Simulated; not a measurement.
## Relaxing osmium (A15)

The calculation used DFT, PBEsol, plane waves (420 eV) with PAW, scalar-relativistic. The PAW files were generated under PBE, with cores re-solved for the functional.

k-point mesh 5×5×5, Fermi-Dirac smearing 0.1 eV, no spin polarisation. Cell and atoms relax.

Starting structure:

```
CELL_PARAMETERS angstrom
4.81930 0.00000 0.00000
0.00000 4.81930 0.00000
0.00000 0.00000 4.81930
ATOMIC_POSITIONS crystal
Os 0.00000 0.00000 0.00000
Os 0.50000 0.50000 0.50000
Os 0.25000 0.00000 0.50000
Os 0.75000 0.00000 0.50000
Os 0.50000 0.25000 0.00000
Os 0.50000 0.75000 0.00000
Os 0.00000 0.50000 0.25000
Os 0.00000 0.50000 0.75000
```

Question: The pressure at the start is 11.7 GPa. By how much does the volume change?

Answer: From 13.99 to 14.39 Å³ per atom, 2.9 %. The final cell has a = 4.865 Å.

Question: How much energy does the relaxation gain?

Answer: 14.2 meV per atom.

Cost: the PBEsol relaxation behind this (8 atoms in its input) needed 4 s (wall time) on 4 threads of Intel Xeon 6975P-C (Granite Rapids), with a peak memory of 0.55 GiB. The host was shared, and the program was a development build.
